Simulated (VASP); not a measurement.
The system is Ga2SO6.

```
CELL_PARAMETERS angstrom
0.00000 3.72265 3.72265
3.72265 0.00000 3.72265
3.72265 3.72265 0.00000
ATOMIC_POSITIONS crystal
Ga 0.25000 0.25000 0.25000
Ga 0.75000 0.75000 0.75000
S 0.00000 0.00000 0.00000
O 0.76168 0.23832 0.76168
O 0.23832 0.23832 0.76168
O 0.76168 0.76168 0.23832
O 0.23832 0.76168 0.23832
O 0.23832 0.76168 0.76168
O 0.76168 0.23832 0.23832
```

The cell was built by a generator and needn't be a form met in nature.

The cell isn't the ideal one: species swapped into the K2PtCl6 type (Fm-3m, No. 225).

| Quantity | Value |
| --- | --- |
| Program | VASP 6.6.1 |
| Task | relaxation of cell and atoms |
| Functional | PBE |
| Potentials or basis | VASP PAW PBE potentials, release 64 (Ga_d, S, O) |
| Cutoff | 600 eV |
| k mesh | 4 × 4 × 4 |
| Occupations | gaussian, width 0.1 eV |
| Spin | no spin polarisation |

At the start: pressure -22.0 GPa; volume 11.46 Å³/atom.

Question: How do energy, volume and symmetry change on relaxing?

Answer: Over 8 steps the energy falls by 182.5 meV/atom and the volume is 9.47 Å³/atom (-17.4 %); space group Fm-3m (No. 225, to 0.05 Å).

The path:
```tsv
step	energy change (eV)	largest force (eV/Å)	pressure (GPa)	volume (Å³)
1	0.0000	2.2138	-21.96	103.18
2	-0.2380	5.0883	26.67	81.45
3	-1.5002	0.6121	-4.27	90.40
4	-1.5015	0.6992	-3.70	90.16
5	-1.6307	0.1593	-1.57	86.69
6	-1.6420	0.0608	-0.46	85.40
7	-1.6415	0.0858	0.73	84.97
8	-1.6424	0.0026	0.01	85.23
```

Final structure:
```cif
data_structure
_symmetry_space_group_name_H-M 'P 1'
_symmetry_Int_Tables_number 1
_cell_length_a 4.9397
_cell_length_b 4.9397
_cell_length_c 4.9397
_cell_angle_alpha 60.000
_cell_angle_beta 60.000
_cell_angle_gamma 60.000
_cell_volume 85.23
loop_
_atom_site_label
_atom_site_type_symbol
_atom_site_fract_x
_atom_site_fract_y
_atom_site_fract_z
_atom_site_occupancy
Ga1 Ga 0.25000 0.25000 0.25000 1
Ga2 Ga 0.75000 0.75000 0.75000 1
S1 S 0.00000 0.00000 0.00000 1
O1 O 0.76438 0.23562 0.76438 1
O2 O 0.23562 0.23562 0.76438 1
O3 O 0.76438 0.76438 0.23562 1
O4 O 0.23562 0.76438 0.23562 1
O5 O 0.23562 0.76438 0.76438 1
O6 O 0.76438 0.23562 0.23562 1
```

Caveat: the k mesh is coarse (spacing up to 0.37 Å⁻¹), so the values aren't converged; the volume moved by over 15 % at a fixed basis, so the end points are rough.

Cost: the PBE cell relaxation behind this (9 atoms in its input) took 3.8 min (wall time) on one MPI rank of Intel Xeon 6975P-C (Granite Rapids). Command: `mpirun -np 1 vasp_std > vasp.out`. The host was shared with other jobs.
